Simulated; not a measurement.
Input deck for the program, then the block of the output on the nuclei.

The cell is an entry of the Crystallography Open Database (COD), ions relaxed with PBE at fixed cell.

```yaml
crystal:
  lattice:
    - [-3.79095, 3.79095, 5.58355]
    - [3.79095, -3.79095, 5.58355]
    - [3.79095, 3.79095, -5.58355]
  atoms:
    - { symbol: K, position: [0.1797064241, 0.6797064241, 0.8594128481] }
    - { symbol: K, position: [0.6797064241, 0.8202935759, 0.5] }
    - { symbol: K, position: [0.8202935759, 0.3202935759, 0.1405871519] }
    - { symbol: K, position: [0.3202935759, 0.1797064241, 0.5] }
    - { symbol: K, position: [0.25, 0.25, 0.0] }
    - { symbol: K, position: [0.75, 0.75, 0.0] }
    - { symbol: Zn, position: [0.75, 0.25, 0.5] }
    - { symbol: Zn, position: [0.25, 0.75, 0.5] }
    - { symbol: H, position: [0.0, 0.0, 0.0] }
    - { symbol: H, position: [0.5, 0.5, 0.0] }
    - { symbol: H, position: [0.7864441071, 0.2864441071, 0.7490768655] }
    - { symbol: H, position: [0.2864441071, 0.5373672416, 0.5] }
    - { symbol: H, position: [0.5373672416, 0.0373672416, 0.2509231345] }
    - { symbol: H, position: [0.0373672416, 0.7864441071, 0.5] }
    - { symbol: H, position: [0.7135558929, 0.4626327584, 0.5] }
    - { symbol: H, position: [0.2135558929, 0.7135558929, 0.2509231345] }
    - { symbol: H, position: [0.9626327584, 0.2135558929, 0.5] }
    - { symbol: H, position: [0.4626327584, 0.9626327584, 0.7490768655] }
kpoints:
  mp_grid: { grid: [5, 5, 5] }
scf:
  occupations: { method: fermi_dirac, width: 0.02 }
hamiltonian:
  xc: r2scan
  pseudopotentials: { kind: paw }
output:
  forces: true
  stress: true
  populations: true
  efg:
    quadrupole_moments_barn: { K: 0.0603, Zn: 0.122, H: 0.00285783 }
    contact_densities: true
```

```sh
dft run input.yaml --threads 1 --pin off --max-ram 2560MiB --backend cpu --events-out ev --progress --plain --runs-dir out
```

Of the output, the block on the nuclei alone is shown; the set-up, the SCF iterations, energies, forces and stress are cut. One atom of each set with nearly equal values is shown.

```
--- PAW observables at the nuclei: V_zz in 10²¹ V/m², potentials from the cell's mean, atoms counted from 1 ---
  atom   1  K  V_zz =    -1.353225   η = 0.3372   by run symmetry: allowed   C_q = -1.9731 MHz
            electrostatic potential = -2061.449659 V   contact ρ = 34723.650028 e/Å³
  atom   5  K  V_zz =    -1.779681   η = 0.0000   by run symmetry: allowed   C_q = -2.5949 MHz
            electrostatic potential = -2061.252967 V   contact ρ = 34723.268038 e/Å³
  atom   7  Zn V_zz =    -0.899986   η = 0.0000   by run symmetry: allowed   C_q = -2.6549 MHz
            electrostatic potential = -3938.231950 V   contact ρ = 166458.758008 e/Å³
  atom   9  H  V_zz =    +0.001506   η = 0.0000   by run symmetry: allowed   C_q = +0.0001 MHz
            electrostatic potential = -40.430860 V   contact ρ = 2.633904 e/Å³
  atom  11  H  V_zz =    +0.702240   η = 0.0151   by run symmetry: allowed   C_q = +0.0485 MHz
            electrostatic potential = -39.171301 V   contact ρ = 2.740512 e/Å³
```

The run took 29 s of wall time (29 s of CPU time) and 1.7 GiB at its peak, on 1 thread of Intel Xeon 6975P-C (Granite Rapids) (x86_64; 16 cores open to the job, memory cap 2.5 GiB, no GPU), a shared host with a load of 0.3 a core.

With these PAW files V_zz is typically within 2 to 3 % of all-electron values, but misses above 10 % occur on Zn.
